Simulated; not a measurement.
# TiB: properties at the relaxed cell

An exercise on one series of results from a longer session: the logs are not shown, and one member is left open.

Program: an electronic-structure code. Level of theory: DFT PBE, scalar-relativistic, plane waves, PAW. These are calculated values, not measurements.

### Starting point

It takes space group Cmcm (No. 63, orthorhombic). Conventional cell: a = 3.284 Å, b = 8.487 Å, c = 3.054 Å, α = 90.00°, β = 90.00°, γ = 90.00°. Around Ti (site symmetry m2m) lie 7 B at 2.36 to 2.53 Å. Around B (site symmetry m2m) lie 2 B at 1.82 Å and 7 Ti at 2.36 to 2.53 Å.

Structure file:

```cif
data_structure
_symmetry_space_group_name_H-M 'P 1'
_symmetry_Int_Tables_number 1
_cell_length_a 4.5503
_cell_length_b 4.5503
_cell_length_c 3.0539
_cell_angle_alpha 90.000
_cell_angle_beta 90.000
_cell_angle_gamma 137.691
_cell_volume 42.56
loop_
_atom_site_label
_atom_site_type_symbol
_atom_site_fract_x
_atom_site_fract_y
_atom_site_fract_z
_atom_site_occupancy
Ti1 Ti 0.85629 0.14371 0.75000 1
Ti2 Ti 0.14371 0.85629 0.25000 1
B1 B 0.55824 0.44176 0.75000 1
B2 B 0.44176 0.55824 0.25000 1
```

It is the result of an earlier relaxation at this level (volume 10.64 Å³/atom; gap on the mesh: none (metal)).

Set-up of the first run:

input.yaml reads:

```yaml
crystal:
  lattice:
    - [1.6421412841, -4.2436795343, 0.0]
    - [1.6421412841, 4.2436795343, 0.0]
    - [0.0, 0.0, 3.0538613583]
  atoms:
    - { symbol: Ti, position: [0.8562873083, 0.1437126917, 0.75] }
    - { symbol: Ti, position: [0.1437126917, 0.8562873083, 0.25] }
    - { symbol: B, position: [0.5582421191, 0.4417578809, 0.75] }
    - { symbol: B, position: [0.4417578809, 0.5582421191, 0.25] }
basis:
  ecutwfc: 420
kpoints:
  mp_grid: { grid: [14, 14, 14] }
hamiltonian:
  xc: pbesol
scf:
  occupations: { method: gaussian, width: 0.1 }
output:
  forces: true
  stress: true
  eigenvalues: true
relax:
  adjacent_minimum: "off"
  f_tol: 0.005
  max_steps: 50
  cell: { stress_tol: 0.05 }
```

On the command line:

```bash
$ dft run input.yaml --threads 1 --pin off --max-ram 2560MiB --backend cpu --events-out ev --progress --plain --runs-dir out
```

Steps of the session up to this table: Relaxing with PBEsol; The cell under PBE+D3(BJ); The cell under LDA; The cell under r2SCAN.

One of the session's tables, all rows but one given; the rest of the session is left out.

It belongs to the step «Relaxed cells side by side». 

```
functional  a (Å)  b (Å)  c (Å)  volume (Å³/atom)
       PBE  4.550  4.550  3.054             10.64
    PBEsol  4.511  4.511  3.034             10.38
PBE+D3(BJ)  4.495  4.495  3.021             10.27
       LDA      ?      ?      ?                 ?
    r2SCAN  4.541  4.541  3.048             10.58
```

**Question.** Estimate the row for LDA.

As computed: a (Å): 4.475; b (Å): 4.475; c (Å): 3.010; volume (Å³/atom): 10.13. In the column «a (Å)» it is the lowest.

Wall times with 4 atoms in the input, where recorded: PBE cell relaxation, 2.2 min; PBE+D3(BJ) cell relaxation, 2.6 min; PBEsol cell relaxation, 2.9 min; r2SCAN cell relaxation, 3 min; LDA cell relaxation, 3.2 min. They ran on one thread of Arm Neoverse V1. This isn't a like-for-like benchmark. The hosts were shared, so the times are rough. The program was a development build.
